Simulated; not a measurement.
## BaMgF4 (fluorite sites, P4/mmm) by several functionals

All numbers come from a PAW code. All values are calculated for a non-magnetic cell, which may be hypothetical.

Structure: a 6-atom cell of BaMgF4 built on the fluorite structure (relaxed group P4/mmm), at its r2SCAN minimum. The symmetry is P4/mmm (No. 123, tetragonal); conventional cell a = 3.835 Å, c = 5.926 Å, 14.52 Å³ an atom. Ba has 8 F at 2.59 Å; F has 2 Mg at 2.27 Å and 2 Ba at 2.59 Å; Mg has 8 F at 2.27 Å.

```yaml
crystal:
  lattice:
    - [3.83497, 0.00000, 0.00000]
    - [0.00000, 3.83497, 0.00000]
    - [0.00000, 0.00000, 5.92552]
  atoms:
    - { symbol: Ba, position: [0.00000, 0.00000, 0.00000] }
    - { symbol: F, position: [0.00000, 0.50000, 0.70606] }
    - { symbol: F, position: [0.00000, 0.50000, 0.29394] }
    - { symbol: Mg, position: [0.50000, 0.50000, 0.50000] }
    - { symbol: F, position: [0.50000, 0.00000, 0.29394] }
    - { symbol: F, position: [0.50000, 0.00000, 0.70606] }
```

Relaxed lattice by functional, symmetry kept:
```csv
functional,k mesh,a (Å),c (Å),volume (Å³/atom)
PBE,6×6×4,3.904,5.944,15.10
r2SCAN,6×6×4,3.835,5.926,14.52
PBEsol,6×6×4,3.838,5.872,14.42
```

On this one geometry the levels give:
```csv
level,k mesh,gap (eV),kind,edges,least direct gap (eV),rough cost
PBE,6×6×4,5.13,indirect,A–Z (0.30) → Γ,5.49,10 core-seconds
PBE+SOC,6×6×4,5.11,indirect,A–Z (0.27) → Γ,5.46,50 core-seconds
r2SCAN,6×6×4,5.68,indirect,A–Z (0.27) → Γ,6.04,15 core-seconds
HSE06,4×4×4,7.05,indirect,A–Z (0.27) → Γ,7.41,2.7 core-minutes
PBE0,4×4×4,7.82,indirect,A–Z (0.27) → Γ,8.17,2.6 core-minutes
```
PBE: smearing of 0.02 eV; the others have fixed occupations.
Wave cutoffs: 420 eV, 500 eV (r2SCAN).
Points off the special ones are mesh points or PBE's searched band edges, reused at the other levels.
Costs come from shared machines and give only the order; PBE's includes the band path. The runs had 4 threads of Arm Neoverse V1, on a shared host.

With HSE06 the valence top lies at A–Z (0.27 of the way from A) and the conduction bottom at Γ, 7.05 eV higher; the smallest vertical gap, at Γ, is 7.41 eV. Spin-orbit coupling changes the PBE gap by -0.017 eV, to 5.11 eV.

r2SCAN covers 29 % of the step from PBE to HSE06, while HSE06 needs about 11 times r2SCAN's rough cost (on a coarser mesh). Spin-orbit coupling moves the least or the direct gap by up to 0.03 eV, so it can be left out where a tenth of an eV counts. Among these functionals the gap stays indirect.

r2SCAN (ground state on 6×6×4): The clamped-ion dielectric constant comes out as 2.25 along x and y, 2.33 along z. Born charges, averaged over directions: Ba +2.57, F -1.21, Mg +2.28 e.

On the PBEsol cell (a = 3.838 Å, c = 5.872 Å), with PBEsol: 2 optical levels at Γ are imaginary (102i, 87i cm⁻¹, printed negative), so this structure is unstable at this level. ε∞: 2.39 along x and y, 2.47 along z. Born charges, averaged over directions: Ba +2.60, F -1.22, Mg +2.29 e.

Only the levels marked +SOC include spin-orbit coupling.
